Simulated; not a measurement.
**Cd, bcc: geometry optimisation**

Level of theory: DFT, PBEsol, plane waves (420 eV) with PAW, scalar-relativistic. (PAW data from PBE, frozen cores regenerated.)

k-point mesh 13×13×13, Fermi-Dirac smearing 0.1 eV, no spin polarisation. Cell and atoms relax.

Starting structure:

```
Cd
1.0
    -1.75401    1.75401    1.75401
     1.75401   -1.75401    1.75401
     1.75401    1.75401   -1.75401
Cd
1
Direct
  0.00000 0.00000 0.00000
```

What cell does the relaxation end in?

Im-3m with a = 3.495 Å; 21.35 Å³ per atom against 21.59 at the start (-1.1 %).

How much energy does the relaxation gain?

0.4 meV per atom.

Path of the relaxation (the plane waves are chosen anew near the end, which can shift the energy a little):

```json
{"step": "0", "E − E(final) (meV/atom)": "0.37", "V (Å³/atom)": "21.585", "P (GPa)": "-0.54", "max force (eV/Å)": "0.000"}
{"step": "1", "E − E(final) (meV/atom)": "-0.06", "V (Å³/atom)": "21.349", "P (GPa)": "0.04", "max force (eV/Å)": "0.000"}
{"step": "2", "E − E(final) (meV/atom)": "0.00", "V (Å³/atom)": "21.349", "P (GPa)": "0.04", "max force (eV/Å)": "0.000"}
```

The PBEsol relaxation behind this took 1.8 s on 2 threads of Arm Neoverse V2. The host was shared, and the program was a development build.
